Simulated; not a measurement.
Input

```yaml
crystal:
  lattice:
    - [-1.5504257626, 1.5504257626, 1.5504257626]
    - [1.5504257626, -1.5504257626, 1.5504257626]
    - [1.5504257626, 1.5504257626, -1.5504257626]
  atoms:
    - { symbol: Os, position: [0.0, 0.0, 0.0] }
hamiltonian:
  xc: revpbe
  pseudopotentials:
    kind: paw
    paw:
      Os: "pseudopotentials/Os.paw"
basis:
  ecutwfc: 420
  fft_grid_basis: typed
kpoints:
  mp_grid: { grid: [16, 16, 16], shift: [0, 0, 0] }
magnetization:
  spin_polarized: false
scf:
  occupations: { method: fermi_dirac, width: 0.1 }
  lower_state_search: "off"
output:
  stress: true
  write_density: true
  write_potential: true
  elf: true
  volumetric_format: npy
```

Terminal output

```
Engine: dft, x86_64-unknown-linux-gnu
Pseudopotentials: kind: paw
Pseudopotential: Os, paw, valence charge 16, recommended cutoff 420 eV (normal) 
Functional definition: revPBE
  parameter kappa = 1.245
  parameter beta = 0.06672455060314922
  exchange = pbe_x(kappa = kappa, mu = beta*pi^2/3)
  correlation = pbe_c(beta = beta)
Crystal: 1 atoms, lattice volume = 14.908 Å³
Basis set: ecut = 420 eV, 321 PW (Γ)
Bands: 12, of which v1, the nominal top of the filled ones, is band 8 counted from 1 (7 counted from 0)
Symmetry: 48 space group operations
Space group: Im-3m (ITA 229), of the structure as read, at distance tolerance 2.5e-5 Å
k-points: 145 of 4096
Non-local potential: Os, projectors of the file, l = 0: 3, l = 1: 2, l = 2: 2, l = 3: 1
PAW form: soft (Blöchl's): semilocal exchange-correlation on the pseudo side does not see the compensation charge
PAW frozen core: Os, regenerated for the run's functional, and the local potential with it (the file was generated under x = pbe(κ = 0.804, μ = 0.2195149727645171), c = pbe(β = 0.06672455060314922))
PAW one-centre angular grid: Os, 590 points (default); XC on 64 Gauss nodes
Initial density: superposition of atomic densities (neutral atoms: chi_scale 0, normalization atom), corrected by the library's trained network
Initial wavefunctions: pseudopotential atomic-orbital guess
Functional: x = revpbe(κ = 1.245, μ = 0.2195149727645171), c = pbe(β = 0.06672455060314922)
SCF iter   1: F=—  HF=-11393.060351 eV  |F-HF|=—  |Δ(HF+E_count)|=         —  Δρ=5.85e-3  dr2=1.84e-3  ethr=1.77e-3  ⟨swp⟩=5.0  Hψ=8724  notcnv=0
SCF iter   2: F=—  HF=-11393.060279 eV  |F-HF|=—  |Δ(HF+E_count)|=   7.14e-5  Δρ=2.75e-3  dr2=2.20e-4  ethr=1.15e-5  ⟨swp⟩=2.3  Hψ=3564  notcnv=0
SCF iter   3: F=—  HF=-11393.060562 eV  |F-HF|=—  |Δ(HF+E_count)|=   2.82e-4  Δρ=8.13e-4  dr2=1.86e-5  ethr=1.37e-6  ⟨swp⟩=1.9  Hψ=2305  notcnv=0
SCF iter   4: F=—  HF=-11393.060592 eV  |F-HF|=—  |Δ(HF+E_count)|=   3.06e-5  Δρ=5.17e-5  dr2=1.14e-7  ethr=1.16e-7  ⟨swp⟩=2.0  Hψ=2277  notcnv=0
iter 5 did not close the SCF: its close was put off for the readings that it lacked (scf_convergence_deferred on its scf_iter line)
SCF iter   5: F=-11393.060592 eV  HF=-11393.060592 eV  |F-HF|=3.00e-9  |Δ(HF+E_count)|=   1.26e-7  Δρ=5.61e-6  dr2=4.09e-9  ethr=7.13e-10  ⟨swp⟩=2.2  Hψ=2531  notcnv=0
SCF iter   6: F=-11393.060592 eV  HF=-11393.060592 eV  |F-HF|=1.82e-12  |Δ(HF+E_count)|=   1.47e-9  Δρ=7.19e-7  dr2=1.09e-11  ethr=2.56e-11  ⟨swp⟩=4.0  Hψ=8458  notcnv=0
SCF 1 converged in 6 iterations: F = -11393.060592 eV  dr2 = 1.09e-11
SCF converged after 6 iterations
Free energy (F): -11393.060592 eV
Harris-Foulkes:  -11393.060592 eV  (|F-HF|=1.82e-12)
Internal energy: -11393.009093 eV  (E = F + TS)
E sigma→0 (E₀):  -11393.034843 eV
Entropy (-TS):   -0.051500 eV (-51.500 meV/atom)
Fermi energy:    24.450128 eV
--- Per-component energies (eV) ---
  E_band       = -89.129227
  E_kinetic    = 561.876212
  E_local      = -847.055275  (includes V_loc(G=0)·N_el)
  E_nonlocal   = -2.736602
  E_hartree    = 345.369504
  E_xc         = -266.312667
  E_vxc        = -283.189975  (∫ρ·V_xc dr)
  E_paw        = -9020.962369  (= ΣΔE_a)
  E_vpaw       = -208.762518  (= ΣTr[D̂ρ^β])
  E_aug_tail   = -0.000075  (compensation charges beyond the density's cutoff)
  E_ewald      = -2163.170308
  E_core_change = -0.017512  (= ΣΔE_core)
  E_smearing   = -0.051500  (= −TS)
  E_closure    = 0.000000  (closes the sum)
  Σ components = -11393.060592   (vs F -11393.060592, Δ=0.00e0)
--- Stress (GPa, compression-positive) ---
        0.030059       0.000000      -0.000000
        0.000000       0.030059      -0.000000
        0.000000      -0.000000       0.030059
  P = ⅓ Tr σ = 0.0301 GPa (0.301 kbar)
--- Band table (eV; the first three rows and the last of 145) ---
  k-point 0: bands = ["-62.2066", "-21.1927", "-21.1927", "-21.1927", "13.7721", "21.2145", "21.2145", "21.2145", "24.3841", "24.3841", "39.7044", "39.7044"]
  k-point 1: bands = ["-62.2034", "-21.2282", "-21.2044", "-21.1927", "13.9546", "21.1223", "21.2038", "21.3805", "24.2508", "24.3890", "39.8303", "39.9973"]
  k-point 2: bands = ["-62.1945", "-21.3282", "-21.2374", "-21.1927", "14.4785", "20.8692", "21.1458", "21.8705", "23.9709", "24.4099", "40.0907", "40.7663"]
  k-point 144: bands = ["-62.0603", "-21.8300", "-21.8300", "-21.8300", "17.3964", "17.3964", "26.7457", "26.7457", "26.7457", "32.0233", "32.0233", "32.0233"]
```

The revPBE equation of state behind this took 2.4 s of wall time on 2 threads (processor not recorded). The program was a development build.
